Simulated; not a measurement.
**GaN (F-43m): how G0W0 depends on its starting point**

One-shot GW is not self-consistent; how far does the start matter for GaN (F-43m)?

Program: an electronic-structure code. Level of theory: G0W0 on several functionals, plane waves, PAW. Results are calculated unless marked as measured.

In doubt: masses and optical values from hybrid runs of this build are listed as unsure (step 5), which bears on the screening that GW takes from such a start.

**1. Starting point**

The structure is cubic, space group F-43m (No. 216). The conventional cell has a = 4.507 Å, b = 4.507 Å, c = 4.507 Å, α = 90.00°, β = 90.00°, γ = 90.00°. Ga has 4 N at 1.95 Å nearest. N has 4 Ga at 1.95 Å nearest. Farther neighbours and most contacts between anions are not listed.

The cell and positions are those that the Materials Project relaxed with its own functionals (PBE, PBE+U or r2SCAN), kept fixed. This is not the form that GaN usually takes at ambient conditions.

**2. G0W0 on PBE**

G0W0 replaces the xc potential by the self-energy, built once from these orbitals. Only a window of levels is corrected, while the sums run over the empty bands that the input names. This step takes PAW set soft_1 files.

This step: G0W0 on PBE, plane waves, PAW; PAW set soft_1.

Contents of input.yaml:

```yaml
crystal:
  lattice:
    - [0.0, 2.2535006075, 2.2535006075]
    - [2.2535006075, 0.0, 2.2535006075]
    - [2.2535006075, 2.2535006075, 0.0]
  atoms:
    - { symbol: Ga, position: [0.0, 0.0, 0.0] }
    - { symbol: "N", position: [0.75, 0.75, 0.75] }
kpoints:
  mp_grid: { grid: [6, 6, 6] }
hamiltonian:
  xc: pbe
  pseudopotentials: { kind: paw, paw: { folder: soft_1 } }
scf:
  occupations: { method: fixed }
gw:
  n_empty_bands: 51
  ecut_chi: 100
  qp_bands: [v2, c2]
  qp_kpoints: band_edges
  screening: { model: contour_deformation }
```

Started as:

```
> dft run input.yaml --threads 3 --pin off --max-ram 92160MiB --backend cuda --events-out ev --progress --plain --runs-dir out --devices 1 --max-vram 13GiB
```

Numbers of over 12 decimals in the logs are rounded to 6 here.

The program printed:

```text
GPUs: using 1 of 1 available (devices: 1).
Engine: dft, x86_64-unknown-linux-gnu
Pseudopotentials: kind: paw
Pseudopotential: Ga, paw, valence charge 13, recommended cutoff 420 eV (normal), soft_1/Ga.paw
Pseudopotential: N, paw, valence charge 5, recommended cutoff 420 eV (normal), soft_1/N.paw
Functional definition: PBE
  parameter kappa = 0.804
  parameter beta = 0.066725
  exchange = pbe_x(kappa = kappa, mu = beta*pi^2/3)
  correlation = pbe_c(beta = beta)
device memory: the entry about to start is reckoned to put 0.4 GiB on a device that reports 25.5 GiB free (of which the cap on the GPU budget leaves the run 13.0 GiB)
GPU FFT provider: cuFFT
GPU libraries: cuBLAS 13.8.2, cuFFT 12.4.0, cuSOLVER 12.3.4
Crystal: 2 atoms, lattice volume = 22.888 Å³
Basis set: ecut = 420 eV, 459 PW (Γ)
Bands: 13, of which v1, the nominal top of the filled ones, is band 9 counted from 1 (8 counted from 0)
Symmetry: 24 space group operations
Space group: F-43m (ITA 216), of the structure as read, at distance tolerance 2.8e-5 Å
k-points: 16 of 216 (time reversal used)
Non-local potential: Ga, projectors of the file, l = 0: 2, l = 1: 2, l = 2: 3, l = 3: 1
Non-local potential: N, projectors of the file, l = 0: 2, l = 1: 2, l = 2: 1
PAW form: soft (Blöchl's): semilocal exchange-correlation on the pseudo side does not see the compensation charge
PAW one-centre angular grid: Ga, 590 points (default); XC on 64 Gauss nodes
PAW one-centre angular grid: N, 110 points (default); XC on 64 Gauss nodes
Initial density: superposition of atomic densities (chi_scale 0.1, normalization cell, long waves kept (reshape's long-wave potential 0.00 eV rms))
Initial wavefunctions: pseudopotential atomic-orbital guess
GPU buffer pool allocated for 13824 grid points (all kernels)
GPU transforms: local potential and band sums: pruned to the plane-wave sphere, on 24×24×24
Functional: x = pbe(κ = 0.804, μ = 0.219515), c = pbe(β = 0.066725)
SCF iter   1: F=—  HF=-4168.580142 eV  |F-HF|=—  |Δ(HF+E_count)|=         —  Δρ=1.12e-1  dr2=2.52e0  ethr=3.10e-3  ⟨swp⟩=4.0  Hψ=971  notcnv=0  defer=23
preconditioner: auto → none  [insulator: Δε(μ)=2.563 eV  Ē_g=19.108 eV  n_scr=8 (ndim 8)  ℏωp=32.9 eV  f_vac=0.000  ε∞_Penn≈4.0]
SCF iter   2: F=—  HF=-4168.026373 eV  |F-HF|=—  |Δ(HF+E_count)|=   5.54e-1  Δρ=6.15e-2  dr2=5.31e-1  ethr=3.10e-3  ⟨swp⟩=2.1  Hψ=527  notcnv=0  defer=4
SCF iter   3: F=—  HF=-4167.903265 eV  |F-HF|=—  |Δ(HF+E_count)|=   1.23e-1  Δρ=2.05e-2  dr2=4.69e-2  ethr=2.95e-3  ⟨swp⟩=2.0  Hψ=377  notcnv=0  defer=30
SCF iter   4: F=—  HF=-4167.901265 eV  |F-HF|=—  |Δ(HF+E_count)|=   2.00e-3  Δρ=7.85e-3  dr2=6.34e-3  ethr=2.61e-4  ⟨swp⟩=2.0  Hψ=370  notcnv=0  defer=30
SCF iter   5: F=—  HF=-4167.898470 eV  |F-HF|=—  |Δ(HF+E_count)|=   2.80e-3  Δρ=7.38e-4  dr2=5.48e-5  ethr=3.52e-5  ⟨swp⟩=2.0  Hψ=376  notcnv=0  defer=30
SCF iter   6: F=—  HF=-4167.898507 eV  |F-HF|=—  |Δ(HF+E_count)|=   3.69e-5  Δρ=2.17e-4  dr2=5.40e-6  ethr=3.05e-7  ⟨swp⟩=2.0  Hψ=502  notcnv=0  defer=28
SCF iter   7: F=-4167.898508 eV  HF=-4167.898508 eV  |F-HF|=3.90e-8  |Δ(HF+E_count)|=   1.10e-6  Δρ=2.73e-5  dr2=7.23e-8  ethr=5.56e-10  ⟨swp⟩=3.8  Hψ=912  notcnv=0
SCF 1 converged in 7 iterations: F = -4167.898508 eV  dr2 = 7.23e-8
  greatest PAW one-centre occupation: 0.995 electrons in one spin orbital (limit 2), on the Ga atom at site 0 (counted from 0), in its partial waves of l = 2
device memory: the entry about to start is reckoned to put 0.5 GiB on a device that reports 25.1 GiB free (of which the cap on the GPU budget leaves the run 13.0 GiB)
NSCF: frozen V_eff on 16 k-points, pencils in batches of 32, up to order 52
the band table was solved once the SCF had ended and its energy, with any forces and stress, was formed, with the checks that follow a solve (1226 applications of the Hamiltonian). They found nothing against the state; the energy, forces and stress were not computed again (output.eigenvalues in the input reference)
device memory: the entry about to start is reckoned to put 1.2 GiB on a device that reports 24.8 GiB free (of which the cap on the GPU budget leaves the run 13.0 GiB)
NSCF: frozen V_eff on 16 k-points
G₀W₀ screening: q 1/16
[... further progress lines ...]
device memory: the entry about to start is reckoned to put 0.3 GiB on a device that reports 23.1 GiB free (of which the cap on the GPU budget leaves the run 13.0 GiB)
NSCF: frozen V_eff on 1 k-points
device memory: the entry about to start is reckoned to put 0.3 GiB on a device that reports 23.1 GiB free (of which the cap on the GPU budget leaves the run 13.0 GiB)
NSCF: frozen V_eff on 1 k-points
SCF converged after 7 iterations
Free energy (F): -4167.898508 eV
Harris-Foulkes:  -4167.898508 eV  (|F-HF|=3.90e-8)
Internal energy: -4167.898508 eV  (E = F + TS)
E sigma→0 (E₀):  -4167.898508 eV
Fermi energy:    9.643192 eV
--- Per-component energies (eV) ---
  E_band       = -5.778965
  E_kinetic    = 240.861782
  E_local      = -1414.469760  (includes V_loc(G=0)·N_el)
  E_nonlocal   = -54.737378
  E_hartree    = 894.762485
  E_xc         = -122.346110
  E_vxc        = -130.975521  (∫ρ·V_xc dr)
  E_paw        = -2124.535386  (= ΣΔE_a)
  E_vpaw       = -435.989621  (= ΣTr[D̂ρ^β])
  E_aug_tail   = 0.000814  (compensation charges beyond the density's cutoff)
  E_ewald      = -1587.434954
  E_smearing   = -0.000000  (= −TS)
  E_closure    = -0.000000  (closes the sum)
  Σ components = -4167.898508   (vs F -4167.898508, Δ=0.00e0)
--- Band table (eV; the first three rows and the last of 16) ---
  k-point 0: bands = [... 5 lower, -3.5295, 9.6432, 9.6432, 9.6432, 11.3598, 19.9572, 19.9572, 19.9572]
  k-point 1: bands = [... 5 lower, -3.5309, 7.3592, 9.3721, 9.3721, 12.9712, 18.9074, 20.3123, 20.3123]
  k-point 2: bands = [... 5 lower, -3.0440, 4.2865, 8.8919, 8.8919, 14.1041, 18.2822, 20.2797, 20.2797]
  k-point 15: bands = [... 5 lower, -1.6207, 3.8140, 6.2140, 6.2161, 14.9389, 17.5514, 20.9493, 20.9996]
--- G₀W₀: contour deformation, 6 samples at zero and on the imaginary axis and 3 off it, 216 q-points, 51 empty bands' worth ---
  eigenvalues of the whole cell's RPA ε∞ on this k-mesh (on a slab, of 1 + 4πα/V) = 6.6368, 6.6368, 6.6368; static W/v taken at q = 0 is 0.150675
  bands read: the sum over 60 bands ends inside a degenerate multiplet in 1 slot, whose members it reads at an even weight; the widest, k=3: bands 60 to 61 (counted from 1) at 1/2 each
  gw.qp_kpoints: band_edges: 8 of 16 stored k-points solved, in 1 pass; an edge of the gap read off the rows below is read off those points alone
    valence top: of the k-points left out ik 4 came nearest to being solved in a further pass, in band 8 (counted from 1, as in the quasiparticle table): it holds the edge there only if its correction is more favourable than any solved in that band by at least 0.790 eV; those differ by 0.349 eV
    conduction bottom: of the k-points left out ik 4 came nearest to being solved in a further pass, in band 10 (counted from 1, as in the quasiparticle table): it holds the edge there only if its correction is more favourable than any solved in that band by at least 1.723 eV; those differ by 0.646 eV
    ik  band        ε_KS         Σx   Σc(E_QP)       V_xc       Z   E_QP_lin       E_QP  E_QP is
     0     8      9.6432   -23.8986     3.2380   -20.2668  0.7661     9.2466     9.2494  root
     0     9      9.6432   -23.8986     3.2380   -20.2668  0.7661     9.2466     9.2494  root
     0    10     11.3598   -11.4771    -3.5706   -15.7129  0.7994    12.0327    12.0249  root
     0    11     19.9572    -7.8736    -5.2349   -13.9060  0.7904    20.7698    20.7547  root
     1     8      9.3721   -23.6003     3.2960   -19.8786  0.7653     8.9430     8.9464  root
     1     9      9.3721   -23.6003     3.2960   -19.8786  0.7653     8.9430     8.9464  root
     1    10     12.9712   -11.7743    -3.7335   -16.2814  0.7902    13.7567    13.7447  root
     1    11     18.9074    -8.2737    -5.1923   -14.2986  0.7861    19.7583    19.7400  root
     2     8      8.8919   -23.1021     3.4059   -19.2238  0.7634     8.4153     8.4197  root
     2     9      8.8919   -23.1021     3.4059   -19.2238  0.7634     8.4153     8.4197  root
     2    10     14.1041   -10.3496    -4.3500   -15.5087  0.7970    14.9273    14.9131  root
     2    11     18.2822    -8.9725    -5.4127   -15.2928  0.7613    19.2094    19.1897  root
     3     8      8.6759   -22.8716     3.4524   -18.9298  0.7624     8.1818     8.1866  root
     3     9      8.6759   -22.8716     3.4524   -18.9298  0.7624     8.1818     8.1866  root
     3    10     14.2786   -10.1039    -4.3926   -15.2776  0.8038    15.0724    15.0595  root
     3    11     18.3668    -8.9808    -5.6539   -15.5284  0.7424    19.2841    19.2605  root
     8     8      7.9095   -22.1492     3.5089   -18.0458  0.7599     7.3069     7.3151  root
     8     9      9.2389   -23.4341     3.3305   -19.6720  0.7646     8.8038     8.8073  root
     8    10     14.4204   -11.2551    -4.3063   -16.4682  0.7820    15.3472    15.3273  root
     8    11     18.3090    -9.2084    -5.1086   -15.1925  0.7829    19.2039    19.1845  root
     9     8      7.5259   -21.8250     3.6607   -17.5534  0.7560     6.9062     6.9149  root
     9     9      7.5259   -21.8250     3.6607   -17.5534  0.7560     6.9062     6.9149  root
     9    10     13.8827    -8.6682    -4.1227   -13.2368  0.8046    14.3321    14.3285  root
     9    11     16.6160   -10.1652    -4.8299   -15.9556  0.7949    17.6000    17.5765  root
    12     8      6.9421   -21.2116     3.7693   -16.8008  0.7518     6.2903     6.3006  root
    12     9      6.9421   -21.2116     3.7693   -16.8008  0.7518     6.2903     6.3006  root
    12    10     12.9932    -8.6701    -3.8871   -12.8177  0.8146    13.2548    13.2537  root
    12    11     16.3074    -9.8784    -4.6490   -15.3649  0.8030    17.1613    17.1449  root
    14     8      5.9304   -21.2116     3.9786   -16.4901  0.7415     5.1693     5.1874  root
    14     9      7.2735   -21.4482     3.6360   -17.1657  0.7559     6.6166     6.6269  root
    14    10     16.1655    -9.3431    -4.4844   -14.4192  0.7870    16.7651    16.7572  root
    14    11     17.1580   -10.6567    -5.1987   -16.9566  0.7711    18.2984    18.2593  root
```

The job ended after 13 s (1 × NVIDIA H100 80GB HBM3 (shared by 6 runs) with 3 threads of AMD EPYC 7R13 (Zen 3), shared host; peak memory 0.98 GiB).

Numbers from this step:

```
bands summed                                 : 60
RPA ε∞ on this mesh (eigenvalues)            : 6.637, 6.637, 6.637
plane waves in the screening matrix          : 59
q-points in the mesh                         : 216
G0W0 gap on the mesh                         : 2.776 eV
k of the valence top                         : 0, 0, 0
k of the conduction bottom                   : 0, 0, 0
starting gap on the mesh                     : 1.717 eV
Z at the valence top                         : 0.7661
Z at the conduction bottom                   : 0.7994
least direct G0W0 gap on the computed points : 2.776 eV
```

The gap on the mesh goes from 1.72 eV to 2.78 eV, a correction of +1.06 eV. Between the two edge states, bare exchange in place of the xc potential would open the gap by 7.87 eV, and correlation takes back 6.81 eV.

**3. G0W0 on LDA**

One-shot GW remembers its start. Another functional's orbitals and levels show by how much.

This step: G0W0 on LDA, plane waves, PAW; PAW set soft_1.

Changes to input.yaml since step 2:

```diff
@@ -11,4 +11,4 @@
 hamiltonian:
-  xc: pbe
-  pseudopotentials: { kind: paw, paw: { folder: soft_1 } }
+  xc: lda
+  pseudopotentials: { kind: paw, paw: { folder: soft_1 }, xc_functional: pbe }
 scf:
```

The program printed:

```text
GPUs: using 1 of 1 available (devices: 1).
[...]
GPU FFT provider: cuFFT
GPU libraries: cuBLAS 13.8.2, cuFFT 12.4.0, cuSOLVER 12.3.4
Crystal: 2 atoms, lattice volume = 22.888 Å³
Basis set: ecut = 420 eV, 459 PW (Γ)
Bands: 13, of which v1, the nominal top of the filled ones, is band 9 counted from 1 (8 counted from 0)
Symmetry: 24 space group operations
[...]
k-points: 16 of 216 (time reversal used)
[...]
GPU buffer pool allocated for 13824 grid points (all kernels)
[...]
SCF iter   1: F=—  HF=-4082.666795 eV  |F-HF|=—  |Δ(HF+E_count)|=         —  Δρ=1.02e-1  dr2=2.08e0  ethr=3.10e-3  ⟨swp⟩=4.0  Hψ=971  notcnv=0  defer=23
[...]
SCF iter   7: F=-4082.066746 eV  HF=-4082.066747 eV  |F-HF|=1.38e-8  |Δ(HF+E_count)|=   1.11e-7  Δρ=1.83e-5  dr2=3.38e-8  ethr=5.56e-10  ⟨swp⟩=5.0  Hψ=838  notcnv=0
SCF 1 converged in 7 iterations: F = -4082.066746 eV  dr2 = 3.38e-8
[...]
NSCF: frozen V_eff on 16 k-points, pencils in batches of 32, up to order 52
[...]
NSCF: frozen V_eff on 16 k-points
G₀W₀ screening: q 1/16
[... further progress lines ...]
[...]
SCF converged after 7 iterations
Free energy (F): -4082.066746 eV
[...]
Internal energy: -4082.066746 eV  (E = F + TS)
E sigma→0 (E₀):  -4082.066746 eV
Fermi energy:    9.273131 eV
[...]
--- Band table (eV; the first three rows and the last of 16) ---
  k-point 0: bands = [... 5 lower, -3.9991, 9.2731, 9.2731, 9.2731, 11.0067, 19.3938, 19.3938, 19.3938]
  k-point 1: bands = [... 5 lower, -4.0006, 6.9913, 8.9980, 8.9980, 12.5802, 18.3471, 19.7525, 19.7525]
  k-point 2: bands = [... 5 lower, -3.4462, 3.8802, 8.5118, 8.5118, 13.6552, 17.7633, 19.7406, 19.7406]
  k-point 15: bands = [... 5 lower, -1.8983, 3.3581, 5.7963, 5.8014, 14.4736, 17.0139, 20.3788, 20.4933]
[...]
`?` marks the rows in doubt; gw_qp.tsv's column doubts and the gw_qp event give each row's grounds
[...]
0     8      9.2731   -23.8377     3.1588   -20.4449  0.7659     9.0382     9.0391  root
     0     9      9.2731   -23.8377     3.1588   -20.4449  0.7659     9.0382     9.0391  root
     0    10     11.0067   -11.5939    -3.6408   -16.0934  0.7983    11.8790    11.8653  root
     0    11     19.3938    -7.9575    -5.3729   -14.5063  0.7906    20.6110    20.5696  root
     1     8      8.9980   -23.5371     3.2150   -20.0632  0.7652     8.7380     8.7392  root
     1     9      8.9980   -23.5371     3.2150   -20.0632  0.7652     8.7380     8.7392  root
     1    10     12.5802   -11.8256    -3.8296   -16.6346  0.7894    13.5804    13.5597  root
     1    11     18.3471    -8.3597    -5.3294   -14.8812  0.7866    19.5850    19.5391  root
[...]
12    11     15.7491    -9.9239    -4.7602   -15.8728  0.8035    16.9785    16.9378  root
    14     8      5.5107   -21.1615     3.8782   -16.7737  0.7413     4.9936     5.0012  root
    14     9      6.8696   -21.3823     3.5420   -17.4101  0.7560     6.4353     6.4394  root
    14    10     15.6852    -9.4409    -4.5960   -14.9396  0.7869    16.6084    16.5879  root
    14    11     16.6574   -10.7420    -5.3359   -17.4383  0.7707    18.0903    18.0178  root ?
```

The job ended after 8.7 s (1 × NVIDIA H100 80GB HBM3 (shared by 6 runs) with 3 threads; peak memory 0.97 GiB).

Numbers from this step:

```yaml
bands_summed: 60
rpa_eps_infinity_on_this_mesh_eigenvalues: 6.701, 6.701, 6.701
plane_waves_in_the_screening_matrix: 59
q_points_in_the_mesh: 216
g0w0_gap_on_the_mesh: 2.826 eV
k_of_the_valence_top: 0, 0, 0
k_of_the_conduction_bottom: 0, 0, 0
starting_gap_on_the_mesh: 1.734 eV
z_at_the_valence_top: 0.7659
z_at_the_conduction_bottom: 0.7983
least_direct_g0w0_gap_on_the_computed_points: 2.826 eV
```

Against the run with 6×6×6 mesh, 51 empty bands, screening to 100 eV, PAW set soft_1 files on PBE, the gap moves by +0.05 eV.

**4. G0W0 on r2SCAN**

This step: G0W0 on r2SCAN, plane waves, PAW; PAW set soft_1.

Changes to input.yaml since step 3:

```diff
@@ -11,4 +11,4 @@
 hamiltonian:
-  xc: lda
-  pseudopotentials: { kind: paw, paw: { folder: soft_1 }, xc_functional: pbe }
+  xc: r2scan
+  pseudopotentials: { kind: paw, paw: { folder: soft_1 } }
 scf:
```

The program printed:

```text
GPUs: using 1 of 1 available (devices: 1).
[...]
GPU FFT provider: cuFFT
GPU libraries: cuBLAS 13.8.2, cuFFT 12.4.0, cuSOLVER 12.3.4
Crystal: 2 atoms, lattice volume = 22.888 Å³
Basis set: ecut = 500 eV, 561 PW (Γ), exchange–correlation on 96×96×96 points (64 copies of the dense FFT grid, shifted against one another)
Bands: 13, of which v1, the nominal top of the filled ones, is band 9 counted from 1 (8 counted from 0)
[...]
1    11     19.3359    -8.1540    -4.9933   -13.8048  0.8014    20.0007    19.9935  root
[...]
14     8      5.5761   -21.2979     3.8156   -16.9338  0.7594     5.0210     5.0275  root
    14     9      6.9388   -21.5067     3.5060   -17.5540  0.7720     6.4887     6.4920  root
    14    10     16.4148    -9.0916    -4.3472   -13.9438  0.8028    16.9237    16.9198  root
    14    11     17.5505   -10.4053    -5.0015   -16.3737  0.7885    18.5362    18.5174  root
[key lines of the parts left out:]
SCF converged after 8 iterations
Free energy (F): -4176.371658 eV
Fermi energy:    9.364724 eV
```

Elapsed: 8.6 s, on 1 × NVIDIA H100 80GB HBM3 (shared by 6 runs) with 3 threads; peak memory 1 GiB.

This step gave:

```
bands summed                                 : 60
RPA ε∞ on this mesh (eigenvalues)            : 5.650, 5.650, 5.650
plane waves in the screening matrix          : 59
G0W0 gap on the mesh                         : 3.022 eV
k of the valence top                         : 0, 0, 0
k of the conduction bottom                   : 0, 0, 0
starting gap on the mesh                     : 2.127 eV
least direct G0W0 gap on the computed points : 3.022 eV
```

Against the run with 6×6×6 mesh, 51 empty bands, screening to 100 eV, PAW set soft_1 files on LDA, the gap moves by +0.20 eV, while the start moved by +0.39 eV.

**5. G0W0 on HSE06**

This step: G0W0 on HSE06, plane waves, PAW; PAW set soft_1.

Changes to input.yaml since step 4:

```diff
@@ -11,3 +11,3 @@
 hamiltonian:
-  xc: r2scan
+  xc: hse06
   pseudopotentials: { kind: paw, paw: { folder: soft_1 } }
```

The program printed:

```text
GPUs: using 1 of 1 available (devices: 1).
[...]
davidson cushion auto → on  (no smearing: the cushion is to keep the highest requested band from converging to the state above it; pin scf.eigensolver.cushion to override)
[...]
GPU FFT provider: cuFFT
GPU libraries: cuBLAS 13.8.2, cuFFT 12.4.0, cuSOLVER 12.3.4
Crystal: 2 atoms, lattice volume = 22.888 Å³
Basis set: ecut = 420 eV, 459 PW (Γ)
[...]
1    10     13.4319   -11.0772    -3.6717   -15.3429  0.8243    14.0285    14.0259  root
     1    11     19.6794    -8.0005    -4.7906   -13.2936  0.8215    20.1848    20.1819  root
[...]
12     8      5.9053   -21.1536     3.3816   -17.7335  0.7895     5.8667     5.8668  root
    12     9      5.9053   -21.1536     3.3816   -17.7335  0.7895     5.8667     5.8668  root
    12    10     13.2562    -8.0925    -3.7534   -12.0715  0.8448    13.4821    13.4817  root
    12    11     16.9613    -9.1695    -4.3224   -14.0161  0.8380    17.4878    17.4855  root
[key lines of the parts left out:]
Free energy (F): -4168.387756 eV
Fermi energy:    8.808106 eV
```

It took 21 s on 1 × NVIDIA H100 80GB HBM3 (shared by 6 runs) with 3 threads; peak memory 1.2 GiB; 23 s of CPU time.

This step gave:

```yaml
bands_summed: 60
rpa_eps_infinity_on_this_mesh_eigenvalues: 4.720, 4.720, 4.720
plane_waves_in_the_screening_matrix: 59
g0w0_gap_on_the_mesh: 3.383 eV
k_of_the_valence_top: 0, 0, 0
k_of_the_conduction_bottom: 0, 0, 0
starting_gap_on_the_mesh: 2.961 eV
least_direct_g0w0_gap_on_the_computed_points: 3.383 eV
```

Against the run with 6×6×6 mesh, 51 empty bands, screening to 100 eV, PAW set soft_1 files on r2SCAN, the gap moves by +0.36 eV, while the start moved by +0.83 eV.

[end of part 1 of 2]

[Paths, hosts, dates, memory and timing lines, banners, echoed tables and standing remarks are left out of the program output.]

[Logs are printed without paths, hosts, clocks, repeated set-up lines and the standing remarks that a program may print on its own settings, such as how far it seeks lower states.]

[Runs of the session that timed out or met a known fault of the program may be left out.]

[Cells called generated may have been cut or substituted from an entry of the Crystallography Open Database or the Materials Project.]

[Hosts, paths, dates, database ids (printed as entryN), source tags and the programs' standing remarks are cut or masked in the printed files.]
